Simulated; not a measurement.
**TlCrF₄: which spin order is lowest?**

Level of theory: DFT PBE, scalar-relativistic, plane waves, PAW. All cells share a 420 eV cutoff and Γ-centred k meshes spaced about 0.3 Å⁻¹ or finer (0.25 for metals, 2π included). Collinear spin where magnetic atoms keep a moment.

The cell below was relaxed from parallel moments. Cell and atoms were then relaxed again from each of the other starts listed; signs follow the order of the atoms, and wave vectors are in units of this cell's reciprocal vectors.

```
CELL_PARAMETERS angstrom
3.86445 0.00000 0.00000
0.00000 3.86445 0.00000
0.00000 0.00000 6.57602
ATOMIC_POSITIONS crystal
Cr 0.50000 0.50000 0.50000
Tl 0.00000 0.00000 0.00000
F 0.50000 0.50000 0.78888
F 0.50000 0.50000 0.21112
F 0.50000 0.00000 0.50000
F 0.00000 0.50000 0.50000
```

A. cell doubled with wave vector (0, ½, 0), moments reversed in the second half
B. parallel moments
C. no spin polarisation
D. cell doubled with wave vector (0, 0, ½), moments reversed in the second half

Problem. Which order is lowest, and what are the energies and moments?

Solution. A (opposed moments up to 2.3 μB) is lowest, 5 meV/atom under the next.

```json
{"start": "A", "ends with": "opposed", "ΔE (meV/atom)": "0", "largest site moment (μB)": "2.33", "net moment (μB/atom)": "0.00", "V (Å³/atom)": "16.34", "gap on mesh (eV)": "0.87", "group": "P4/mmm"}
{"start": "D", "ends with": "opposed", "ΔE (meV/atom)": "5", "largest site moment (μB)": "2.34", "net moment (μB/atom)": "0.00", "V (Å³/atom)": "16.37", "gap on mesh (eV)": "0.48", "group": "P4/mmm"}
{"start": "B", "ends with": "ferromagnetic", "ΔE (meV/atom)": "5", "largest site moment (μB)": "2.34", "net moment (μB/atom)": "0.50", "V (Å³/atom)": "16.37", "gap on mesh (eV)": "0.44", "group": "P4/mmm"}
{"start": "C", "ends with": "no moments", "ΔE (meV/atom)": "278", "largest site moment (μB)": "0.00", "net moment (μB/atom)": "0.00", "V (Å³/atom)": "15.83", "gap on mesh (eV)": "0.00", "group": "P4/mmm"}
```

Only these collinear orders were computed.

For metals, differences of a few meV/atom aren't resolved. Weakly bound directions are ill-defined at this level, which has no dispersion term. Spin–orbit coupling, which can matter for Tl, is left out. No Hubbard U is applied to the 3d shell of Cr.

Cost: 4 of the runs behind this (PBE cell relaxation; inputs of 6 to 12 atoms) needed 70 s to 3.6 min of wall time each, on one thread of Intel Xeon 6975P-C (Granite Rapids). Launch command: `dft run input.yaml --threads 1 --pin off --max-ram 2560MiB --backend cpu --events-out ev --progress --plain --runs-dir out`. The hosts were shared, so the times are rough. The program was a development build.
